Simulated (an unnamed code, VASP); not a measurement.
## One calculation of CsH, two programs

```
Cs H
1.0
     3.77877    0.08808    0.08808
     0.08808    3.77877    0.08808
     0.08808    0.08808    3.77877
Cs H
1 1
Cartesian
  0.0000 0.0000 0.0000
  1.9775 1.9775 1.9775
```

Change from the starting cell: epitaxial_111 strain -3.2%.

Alike in both runs: task single point; functional PBE; k mesh 6 × 6 × 6; occupations fermi-dirac, width 0.02 eV; no spin polarisation.

```csv
,VASP,unnamed code
version,VASP 6.6.1,unnamed code
potentials or method,"VASP PAW PBE potentials, release 64 (Cs_sv, H)","plane waves, PAW"
plane-wave cutoff (eV),520,420
valence electrons in the cell,10,10
```

The unnamed code gave:

* gap on the k mesh at the Fermi level (eV): 2.49
* pressure (GPa): 0.9
* largest component of the traceless stress (GPa): 0.18

Task: What did VASP give for the same quantities?

Result: gap on the k mesh at the Fermi level (eV): 2.44; pressure (GPa): 1.0; largest component of the traceless stress (GPa): 0.18.

Caveats: spin-orbit coupling is left out, which moves the levels of the heavy elements. A k mesh can miss the band edges.

Time and hardware:

- unnamed code: 1.5 s of wall time on 4 threads (processor not recorded), started by `dft run input.yaml --threads 4 --pin off --max-ram 3686MiB --backend cpu --events-out ev --progress --plain --runs-dir out`.

Each run was timed once on a shared host, so it is rough. A time includes anything else that the run computed. The unnamed code was a development build. These times show the scale of the cost.
